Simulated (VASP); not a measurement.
# CdTe in VASP: how settings move the r2SCAN single point

The r2SCAN single point of CdTe built on the zincblende prototype, under -4.8 % shear in the xy plane is repeated with altered inputs. Which of them can be trusted?

The runs shown are made with VASP 6.6.1. PAW datasets, plane waves. The values are computed, spin-unpolarised, and not measurements.

## (1) The structure to begin with

The cell comes from an earlier relaxation with r2SCAN in another program, then strained, with the atoms relaxed again.

The symmetry is Imm2 (No. 44, orthorhombic); conventional cell a = 4.527 Å, b = 4.750 Å, c = 6.560 Å, 35.27 Å³ an atom. Cd has 4 Te at 2.83–2.85 Å; Te has 4 Cd at 2.83–2.85 Å.

Structure file:

```xyz
2
Lattice="-0.0790 3.2800 3.2800 3.2800 -0.0790 3.2800 3.2009 3.2009 0.0000" Properties=species:S:1:pos:R:3 pbc="T T T"
Cd    0.0000    0.0000   -0.0311
Te    1.6005    1.6005    1.6711
```

## (2) Baseline

INCAR

```
ENCUT = 520.000000
SIGMA = 0.010000
EDIFF = 1.00e-07
ALGO = Normal
METAGGA = R2SCAN
PREC = Accurate
IBRION = -1
ISIF = 2
ISMEAR = 0
NBANDS = 16
NELM = 120
NSW = 0
LASPH = .TRUE.
LCHARG = .FALSE.
LWAVE = .FALSE.
LREAL = .FALSE.
```

KPOINTS

```
KPOINTS created by Atomic Simulation Environment
0
Gamma
6 6 6
0 0 0
```

POSCAR

```
Cd Te
 1.0000000000000000
    -0.0790469183000000    3.2799551172000001    3.2799551172000001
     3.2799551172000001   -0.0790469183000000    3.2799551172000001
     3.2009081989000001    3.2009081989000001    0.0000000000000000
 Cd  Te
   1   1
Cartesian
  0.0000000000000000 -0.0000000000000000 -0.0311268585217156
  1.6004540994499998  1.6004540994499998  1.6711044171217155
```

A file KPOINTS_OPT adds named points for the levels; it doesn't enter the self-consistent loop.

Potentials: the recommended PBE PAW datasets, 18 valence electrons.

The run is started by

```bash
$ mpirun -np 1 vasp_std
```

The closing lines of the self-consistent loop in OSZICAR:

```text
DAV:  14    -0.466311422210E+02   -0.24457E-06   -0.32173E-07  1840   0.483E-03    0.556E-03
DAV:  15    -0.466311419075E+02    0.31351E-06   -0.15857E-07  1288   0.534E-03    0.269E-03
DAV:  16    -0.466311419787E+02   -0.71187E-07   -0.55382E-08   928   0.239E-03
   1 F= -.46631142E+02 E0= -.46631142E+02  d E =-.513128E-13
```

Wall time 90 s (1 MPI rank of Intel Xeon 6975P-C, shared host); peak memory 0.25 GiB.

It gives: energy (σ→0) -46.6311 eV, pressure 0.07 GPa, gap on the mesh 1.01 eV.

## (3) Variant 1

INCAR, as its differences from that of step 2:

```diff
@@ -4,3 +4,2 @@
 ALGO = Normal
-METAGGA = R2SCAN
 PREC = Accurate
@@ -16 +15,2 @@
 LREAL = .FALSE.
+METAGGA = RSCAN
```

KPOINTS is that of step 2.

POSCAR is that of step 2.

The run is started by

```bash
$ mpirun -np 1 vasp_std
```

Standard output, without the iteration lines:

```text
POSCAR found type information on POSCAR CdTe
 POSCAR found :  2 types and       2 ions
 -----------------------------------------------------------------------------
|                                                                             |
|                                                                             |
|     You enforced a specific xc type in the INCAR file but a different       |
|     I HOPE YOU KNOW WHAT YOU ARE DOING!                                     |
|                                                                             |
 -----------------------------------------------------------------------------

 LDA part: xc-table for (None), standard interpolation
 POSCAR, INCAR and KPOINTS ok, starting setup
 FFT: planning ... GRIDC
 FFT: planning ... GRID_SOFT
 FFT: planning ... GRID
 WAVECAR not read
 entering main loop
```

OSZICAR:

```text
N       E                     dE             d eps       ncg     rms          rms(c)
DAV:   1     0.207070213681E+02    0.20707E+02   -0.82893E+03  1480   0.987E+02
DAV:   2    -0.848599206817E+02   -0.10557E+03   -0.10038E+03  1728   0.240E+02
DAV:   3    -0.885972750804E+02   -0.37374E+01   -0.37322E+01  1768   0.476E+01
DAV:   4    -0.886282716517E+02   -0.30997E-01   -0.30995E-01  2216   0.390E+00
DAV:   5    -0.886284551948E+02   -0.18354E-03   -0.18354E-03  1848   0.221E-01    0.479E+00
DAV:   6    -0.843703735591E+02    0.42581E+01   -0.25751E+00  1520   0.197E+01    0.648E+00
DAV:   7    -0.843400821386E+02    0.30291E-01   -0.10119E-01  1856   0.330E+00    0.430E+00
DAV:   8    -0.843492043377E+02   -0.91222E-02   -0.77797E-02  1728   0.285E+00    0.904E-01
DAV:   9    -0.843532003224E+02   -0.39960E-02   -0.75325E-03  1992   0.666E-01    0.294E-01
DAV:  10    -0.843531176018E+02    0.82721E-04   -0.22273E-03  1720   0.520E-01    0.733E-02
DAV:  11    -0.843531108628E+02    0.67391E-05   -0.14094E-04  1960   0.165E-01    0.475E-02
DAV:  12    -0.843531225121E+02   -0.11649E-04   -0.38448E-05  1784   0.706E-02    0.167E-02
DAV:  13    -0.843531209665E+02    0.15456E-05   -0.63437E-06  1840   0.302E-02    0.726E-03
DAV:  14    -0.843531210220E+02   -0.55531E-07   -0.18277E-07  1752   0.425E-03
   1 F= -.84353121E+02 E0= -.84353121E+02  d E =-.138800E-11
```

OUTCAR, selected sections:

```text
k-points           NKPTS =     46   k-points in BZ     NKDIM =     46   number of bands    NBANDS=     16

   NELECT =      18.0000    total number of electrons

   dimension x,y,z NGX =    36 NGY =   36 NGZ =   36
   dimension x,y,z NGXF=    72 NGYF=   72 NGZF=   72

  energy-cutoff  :      520.00
  volume of cell :       70.53
      direct lattice vectors                 reciprocal lattice vectors
    -0.079046918  3.279955117  3.279955117    -0.148853735  0.148853735  0.152441110
     3.279955117 -0.079046918  3.279955117     0.148853735 -0.148853735  0.152441110
     3.200908199  3.200908199  0.000000000     0.156205667  0.156205667 -0.152441110

 k-points in reciprocal lattice and weights: KPOINTS created by Atomic Simulation Env
   0.00000000  0.00000000  0.00000000       0.005
   0.16666667  0.00000000  0.00000000       0.019
   0.33333333 -0.00000000  0.00000000       0.019
   0.50000000  0.00000000  0.00000000       0.009
   0.16666667  0.16666667  0.00000000       0.009
   0.33333333  0.16666667  0.00000000       0.019
   0.50000000  0.16666667  0.00000000       0.019
  -0.33333333  0.16666667  0.00000000       0.019
[... 38 more k-points ...]

 E-fermi :   1.9223

 k-point     1 :       0.0000    0.0000    0.0000
  band No.  band energies     occupation
      1      -9.5682      2.00000
      2      -6.7296      2.00000
      3      -6.7277      2.00000
      4      -6.7231      2.00000
      5      -6.4763      2.00000
      6      -6.4748      2.00000
      7       1.6315      2.00000
      8       1.7319      2.00000
      9       1.8813      2.00000
     10       2.8398      0.00000
     11       6.5800      0.00000
     12       6.8141      0.00000
     13       7.0130      0.00000
     14       9.6053      0.00000
     15      11.4956      0.00000
     16      11.5291      0.00000

 k-point     2 :       0.1667    0.0000    0.0000
  band No.  band energies     occupation
      1      -9.4766      2.00000
      2      -6.7115      2.00000
      3      -6.7071      2.00000
      4      -6.6443      2.00000
      5      -6.4778      2.00000
      6      -6.4748      2.00000
      7       0.0139      2.00000
      8       1.5044      2.00000
      9       1.6767      2.00000
     10       3.9524      0.00000
     11       6.7500      0.00000
     12       7.1002      0.00000
     13       7.3010      0.00000
     14      10.5218      0.00000
     15      10.6794      0.00000
     16      10.7994      0.00000

 k-point     3 :       0.3333   -0.0000    0.0000
  band No.  band energies     occupation
      1      -9.2937      2.00000
      2      -6.6794      2.00000
      3      -6.6789      2.00000
      4      -6.4770      2.00000
      5      -6.4701      2.00000
      6      -6.3792      2.00000
      7      -1.7934      2.00000
      8       1.1609      2.00000
      9       1.3249      2.00000
     10       4.1589      0.00000
     11       7.4051      0.00000
     12       7.5132      0.00000
     13       8.2455      0.00000
     14      10.3080      0.00000
     15      10.8901      0.00000
     16      11.3067      0.00000

[... the tables of k-points 4 to 46 left out ...]

  Total        0.0476857      0.0476857      0.0345628      0.4272431      0.0000000      0.0000000
  in kB        1.0832224      1.0832224      0.7851240      9.7051946      0.0000000      0.0000000
  external PRESSURE =       0.9838563 kB  Pullay stress =       0.0000000 kB

 POSITION                                       TOTAL-FORCE (eV/Angst)
 -----------------------------------------------------------------------------------
      3.20091      3.20091      6.52878         0.000000      0.000000      0.000332
      1.60045      1.60045      1.67110         0.000000      0.000000     -0.000332
 -----------------------------------------------------------------------------------
    total drift:                               -0.000003     -0.000003      0.000509

  FREE ENERGIE OF THE ION-ELECTRON SYSTEM (eV)
  ---------------------------------------------------
  free  energy   TOTEN  =       -84.3531210220 eV

  energy  without entropy=      -84.3531210220  energy(sigma->0) =      -84.35312102
```

Wall time 76 s (1 MPI rank of Intel Xeon 6975P-C, shared host); peak memory 0.24 GiB.

Changed: METAGGA = RSCAN. VASP runs to the end. Its total energy is on another scale than the reference's; the gap on the mesh goes from 1.01 to 0.96 eV. The functional is now rSCAN, on datasets made with PBE.

## (4) Variant 2

INCAR, as its differences from that of step 2:

```diff
@@ -2,3 +2,2 @@
 SIGMA = 0.010000
-EDIFF = 1.00e-07
 ALGO = Normal
@@ -10,3 +9,2 @@
 NBANDS = 16
-NELM = 120
 NSW = 0
@@ -16 +14,3 @@
 LREAL = .FALSE.
+NELM = 62
+EDIFF = 1e-14
```

KPOINTS is that of step 2.

POSCAR is that of step 2.

The run is started by

```bash
$ mpirun -np 1 vasp_std
```

Printed to the terminal (iteration lines stand in OSZICAR):

```text
POSCAR found type information on POSCAR CdTe
 POSCAR found :  2 types and       2 ions
 -----------------------------------------------------------------------------
|                                                                             |
|                                                                             |
|     You enforced a specific xc type in the INCAR file but a different       |
|     I HOPE YOU KNOW WHAT YOU ARE DOING!                                     |
|                                                                             |
 -----------------------------------------------------------------------------

 LDA part: xc-table for (None), standard interpolation
 POSCAR, INCAR and KPOINTS ok, starting setup
 FFT: planning ... GRIDC
 FFT: planning ... GRID_SOFT
 FFT: planning ... GRID
 WAVECAR not read
 entering main loop
```

OSZICAR:

```text
N       E                     dE             d eps       ncg     rms          rms(c)
DAV:   1     0.583699186805E+02    0.58370E+02   -0.82986E+03  1480   0.989E+02
DAV:   2    -0.474424480794E+02   -0.10581E+03   -0.10053E+03  1728   0.240E+02
DAV:   3    -0.511831019719E+02   -0.37407E+01   -0.37355E+01  1776   0.477E+01
DAV:   4    -0.512119044511E+02   -0.28802E-01   -0.28801E-01  2192   0.382E+00
DAV:   5    -0.512121031138E+02   -0.19866E-03   -0.19866E-03  1856   0.231E-01    0.510E+00
DAV:   6    -0.466470423290E+02    0.45651E+01   -0.28893E+00  1496   0.209E+01    0.660E+00
DAV:   7    -0.466168728366E+02    0.30169E-01   -0.11395E-01  1888   0.355E+00    0.439E+00
DAV:   8    -0.466278045777E+02   -0.10932E-01   -0.81669E-02  1760   0.294E+00    0.908E-01
DAV:   9    -0.466313843591E+02   -0.35798E-02   -0.71828E-03  1968   0.651E-01    0.349E-01
DAV:  10    -0.466311361628E+02    0.24820E-03   -0.20327E-03  1728   0.479E-01    0.626E-02
DAV:  11    -0.466311322283E+02    0.39345E-05   -0.10605E-04  1984   0.134E-01    0.430E-02
DAV:  12    -0.466311458339E+02   -0.13606E-04   -0.55864E-05  1784   0.912E-02    0.218E-02
DAV:  13    -0.466311419764E+02    0.38575E-05   -0.12690E-05  1808   0.435E-02    0.757E-03
DAV:  14    -0.466311422212E+02   -0.24474E-06   -0.32340E-07  1944   0.483E-03    0.555E-03
DAV:  15    -0.466311419081E+02    0.31306E-06   -0.16046E-07  1880   0.535E-03    0.261E-03
DAV:  16    -0.466311419774E+02   -0.69289E-07   -0.49500E-08  1728   0.225E-03    0.451E-04
DAV:  17    -0.466311420208E+02   -0.43369E-07   -0.70145E-09  1904   0.749E-04    0.325E-04
DAV:  18    -0.466311420185E+02    0.22767E-08   -0.71670E-10  1912   0.352E-04    0.614E-05
DAV:  19    -0.466311420190E+02   -0.48090E-09   -0.20031E-10  1960   0.120E-04    0.792E-05
DAV:  20    -0.466311420176E+02    0.13440E-08   -0.27296E-11  1608   0.503E-05    0.390E-05
DAV:  21    -0.466311420164E+02    0.11921E-08   -0.51060E-12  2216   0.132E-05    0.142E-05
DAV:  22    -0.466311420162E+02    0.19259E-09   -0.66255E-13  1192   0.300E-06    0.495E-06
DAV:  23    -0.466311420160E+02    0.23056E-09    0.22207E-12  1008   0.295E-06    0.907E-07
DAV:  24    -0.466311420160E+02    0.70486E-11    0.24826E-12   928   0.112E-06    0.524E-07
DAV:  25    -0.466311420160E+02   -0.45475E-12    0.42418E-12  1000   0.608E-07
   1 F= -.46631142E+02 E0= -.46631142E+02  d E =-.516156E-13
```

Parts of OUTCAR:

```text
k-points           NKPTS =     46   k-points in BZ     NKDIM =     46   number of bands    NBANDS=     16

   NELECT =      18.0000    total number of electrons

   dimension x,y,z NGX =    36 NGY =   36 NGZ =   36
   dimension x,y,z NGXF=    72 NGYF=   72 NGZF=   72

  energy-cutoff  :      520.00
  volume of cell :       70.53
      direct lattice vectors                 reciprocal lattice vectors
    -0.079046918  3.279955117  3.279955117    -0.148853735  0.148853735  0.152441110
     3.279955117 -0.079046918  3.279955117     0.148853735 -0.148853735  0.152441110
     3.200908199  3.200908199  0.000000000     0.156205667  0.156205667 -0.152441110

 k-points in reciprocal lattice and weights: KPOINTS created by Atomic Simulation Env
   0.00000000  0.00000000  0.00000000       0.005
   0.16666667  0.00000000  0.00000000       0.019
   0.33333333 -0.00000000  0.00000000       0.019
   0.50000000  0.00000000  0.00000000       0.009
   0.16666667  0.16666667  0.00000000       0.009
   0.33333333  0.16666667  0.00000000       0.019
   0.50000000  0.16666667  0.00000000       0.019
  -0.33333333  0.16666667  0.00000000       0.019
[... 38 more k-points ...]

 E-fermi :   1.9568

 k-point     1 :       0.0000    0.0000    0.0000
  band No.  band energies     occupation
      1      -9.5335      2.00000
      2      -6.6674      2.00000
      3      -6.6655      2.00000
      4      -6.6610      2.00000
      5      -6.4107      2.00000
      6      -6.4091      2.00000
      7       1.6629      2.00000
      8       1.7632      2.00000
      9       1.9121      2.00000
     10       2.9193      0.00000
     11       6.6332      0.00000
     12       6.8675      0.00000
     13       7.0662      0.00000
     14       9.6651      0.00000
     15      11.5362      0.00000
     16      11.5694      0.00000

 k-point     2 :       0.1667    0.0000    0.0000
  band No.  band energies     occupation
      1      -9.4419      2.00000
      2      -6.6492      2.00000
      3      -6.6447      2.00000
      4      -6.5817      2.00000
      5      -6.4121      2.00000
      6      -6.4091      2.00000
      7       0.0574      2.00000
      8       1.5357      2.00000
      9       1.7077      2.00000
     10       4.0189      0.00000
     11       6.8070      0.00000
     12       7.1537      0.00000
     13       7.3542      0.00000
     14      10.5744      0.00000
     15      10.7338      0.00000
     16      10.8480      0.00000

 k-point     3 :       0.3333   -0.0000    0.0000
  band No.  band energies     occupation
      1      -9.2587      2.00000
      2      -6.6166      2.00000
      3      -6.6162      2.00000
      4      -6.4113      2.00000
      5      -6.4044      2.00000
      6      -6.3154      2.00000
      7      -1.7511      2.00000
      8       1.1922      2.00000
      9       1.3559      2.00000
     10       4.2235      0.00000
     11       7.4584      0.00000
     12       7.5669      0.00000
     13       8.3065      0.00000
     14      10.3663      0.00000
     15      10.9402      0.00000
     16      11.3557      0.00000

[... the tables of k-points 4 to 46 left out ...]

  Total        0.0333787      0.0333787      0.0204677      0.4257398      0.0000000      0.0000000
  in kB        0.7582248      0.7582248      0.4649406      9.6710460      0.0000000      0.0000000
  external PRESSURE =       0.6604634 kB  Pullay stress =       0.0000000 kB

 POSITION                                       TOTAL-FORCE (eV/Angst)
 -----------------------------------------------------------------------------------
      3.20091      3.20091      6.52878         0.000000      0.000000     -0.001857
      1.60045      1.60045      1.67110         0.000000      0.000000      0.001857
 -----------------------------------------------------------------------------------
    total drift:                               -0.000002     -0.000002      0.000453

  FREE ENERGIE OF THE ION-ELECTRON SYSTEM (eV)
  ---------------------------------------------------
  free  energy   TOTEN  =       -46.6311420160 eV

  energy  without entropy=      -46.6311420160  energy(sigma->0) =      -46.63114202
```

Wall time 2.1 min (1 MPI rank of Intel Xeon 6975P-C, shared host); peak memory 0.24 GiB.

Changed: EDIFF = 1e-14. VASP runs to the end. Against the reference the energy moves by less than 0.1 meV/atom.

EDIFF lies near or under the rounding noise of the total energy. Here it did no harm.

Remedy: an EDIFF of 1e-6 to 1e-8 eV is enough.

## (5) Comparison

| run | changed | ending | energy change (meV/atom) | pressure (GPa) | gap on the mesh (eV; negative: overlap) | electronic steps | time | usable |
| --- | --- | --- | --- | --- | --- | --- | --- | --- |
| ref. | – | converged | 0 | 0.1 | 1.01 | 16 | 90 s | yes |
| 1 | METAGGA = RSCAN | converged | – | 0.1 | 0.96 | 14 | 76 s | yes |
| 2 | EDIFF = 1e-14 | converged | 0.0 | 0.1 | 1.01 | 25 | 2.1 min | yes |

What this shows: Of 2 altered inputs, 2 gave usable results.
